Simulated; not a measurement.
A run of the program:

File input.yaml:

```yaml
crystal:
  lattice:
    - [3.33856, 0.0, 0.0]
    - [-1.66928, 2.89128, 0.0]
    - [0.0, 0.0, 4.49883]
  atoms:
    - { symbol: Ti, position: [0.0, 0.0, 0.5] }
    - { symbol: S, position: [0.0, 0.0, 0.0] }
kpoints:
  mp_grid: { grid: [9, 9, 6] }
scf:
  occupations: { method: fermi_dirac, width: 0.05 }
hamiltonian:
  xc: pbe
  pseudopotentials: { kind: all_electron, datasets: crystal }
output:
  forces: true
  stress: true
  eigenvalues: true
  efg: {}
```

Potentials or basis: all-electron PAW datasets made for the crystal.

Command:

```sh
$ dft run input.yaml --threads 1 --pin off --max-ram 3072MiB --backend cpu --events-out ev --progress --plain --runs-dir out
```

Hardware: 1 thread of Arm Neoverse V1 (shared host).

**Question.** How long does it take, and how much memory?

**Answer.** Run time: 8.7 s on 1 thread of Arm Neoverse V1 (shared host), peak memory 0.45 GiB. Counts: scf iterations 10, plane waves 505, k points 48, bands 15.
